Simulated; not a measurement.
The calculation used DFT PBE, scalar-relativistic, plane waves, PAW. Settings: cutoff 420 eV, Γ-centred meshes spaced at most about 0.3 Å⁻¹, and about 0.25 Å⁻¹ or finer for metals (2π included), Gaussian smearing. No spin polarisation.

Temperature and zero-point effects are left out.

Two relaxed structures of Hf3Si2O:

A.

```yaml
crystal:
  lattice:
    - [4.49902, 0.00000, 0.00000]
    - [-2.24951, 3.89627, 0.00000]
    - [0.00000, 0.00000, 5.69603]
  atoms:
    - { symbol: Hf, position: [0.66667, 0.33333, 0.50000] }
    - { symbol: Hf, position: [0.00000, 0.00000, 0.00000] }
    - { symbol: Hf, position: [0.00000, 0.00000, 0.50000] }
    - { symbol: Si, position: [0.33333, 0.66667, 0.27572] }
    - { symbol: Si, position: [0.33333, 0.66667, 0.72428] }
    - { symbol: O, position: [0.66667, 0.33333, 0.00000] }
```

B.

```yaml
crystal:
  lattice:
    - [2.97123, 1.71544, 3.16913]
    - [-2.97123, 1.71544, 3.16913]
    - [0.00000, -3.43088, 3.16913]
  atoms:
    - { symbol: Hf, position: [0.50000, 0.00000, 0.00000] }
    - { symbol: Hf, position: [0.00000, 0.50000, 0.00000] }
    - { symbol: Hf, position: [0.00000, 0.00000, 0.50000] }
    - { symbol: Si, position: [0.61737, 0.61737, 0.61737] }
    - { symbol: Si, position: [0.38263, 0.38263, 0.38263] }
    - { symbol: O, position: [0.00000, 0.00000, 0.00000] }
```

Question: Which form is favoured at zero pressure, and by what margin per atom?

Answer: B is lower, by 0.62 eV/atom. A has space group P-6m2 (No. 187), 16.6 Å³/atom and no gap on its mesh; B has space group R-3m (No. 166), 16.2 Å³/atom and no gap. Counting Hf or Si atoms around O (for each partner element, those within 1.25 times its shortest distance or 1.15 times the sum of covalent radii, where it is the nearest in units of that sum or under 1.3), A has O 5 and B has O 6. B holds Si–Si pairs (shortest 2.23 Å); in A the shortest Si–Si distance is 2.56 Å, near bonding range too. The denser one is the lower, and pressure would at first widen the difference. In A, Hf on its first site has 3 Hf at 2.60 Å, 2 O at 2.85 Å and 6 Si at 2.89 Å; Si is surrounded by 1 Si at 2.56 Å, 9 Hf at 2.89–3.04 Å, 3 O at 3.04 Å and 1 Si at 3.14 Å; O has 3 Hf at 2.60 Å, 2 Hf at 2.85 Å and 6 Si at 3.04 Å; 2 more sites not described. In B, Hf has 2 O at 2.34 Å, 2 Si at 2.68 Å and 4 Hf at 2.97 Å; around Si lie 1 Si at 2.23 Å and 3 Hf at 2.68 Å; around O lie 6 Hf at 2.34 Å. Both come from invented guesses. The lowest form computed isn't among them: it has space group P-3m1 (No. 164), 16.8 Å³/atom and lies 104 meV/atom below the best shown.

Spin–orbit coupling, which can matter for Hf, is left out. Cells relaxed within their symmetry can be saddle points. Some types were kept out of the candidates beforehand, so the set may lack a known form.
